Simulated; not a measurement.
## Kick test of a cell of Ta₃Rh

The cell was found from a structure generator's guess, not taken from experiment.

Method: DFT PBE, scalar-relativistic, plane waves, PAW. Plane waves to 420 eV, a k mesh through Γ of 10×10×14 on the computed 4-atom cell and Gaussian smearing (0.10 eV); no spin polarisation.

The cell below (4 atoms, space group P4/mmm (No. 123)) is relaxed within its symmetry.

```cif
data_structure
_symmetry_space_group_name_H-M 'P 1'
_symmetry_Int_Tables_number 1
_cell_length_a 4.5417
_cell_length_b 4.5417
_cell_length_c 3.3083
_cell_angle_alpha 90.000
_cell_angle_beta 90.000
_cell_angle_gamma 90.000
_cell_volume 68.24
loop_
_atom_site_label
_atom_site_type_symbol
_atom_site_fract_x
_atom_site_fract_y
_atom_site_fract_z
_atom_site_occupancy
Ta1 Ta 0.00000 0.50000 0.50000 1
Ta2 Ta 0.50000 0.00000 0.50000 1
Ta3 Ta 0.50000 0.50000 0.00000 1
Rh1 Rh 0.00000 0.00000 0.00000 1
```

For the test a repeat of it with 8 atoms (edges 3.31, 4.54, 9.08 Å) was strained at random (σ = 1.5 % a component), the atoms were moved at random (σ = 0.05 Å), and all was relaxed again on a coarse 6×6×4 mesh (in the run’s order of axes) with 0.20 eV smearing, with no symmetry imposed.

Spin–orbit coupling, which can matter for Ta, is left out.

**Question.** Does it come back?

**Answer.** It returns, within 1 meV/atom of the unmoved cell on that mesh and with the same symmetry when read at 0.1 Å. No instability shows in this cell; modes of other wave vectors, which need another repeat, aren't tested.

Wall-clock times, where recorded: PBE single point (8 atoms), 14 s; PBE cell relaxation (2 runs, 4 to 8 atoms), 68 s to 5.1 min each. They ran on one thread of Intel Xeon Platinum 8375C (Ice Lake). Launch command: `dft run input.yaml --threads 1 --pin off --max-ram 2560MiB --backend cpu --events-out ev --progress --plain --runs-dir out`. Each time covers all that its run computed. The hosts were shared, and the program was a development build.
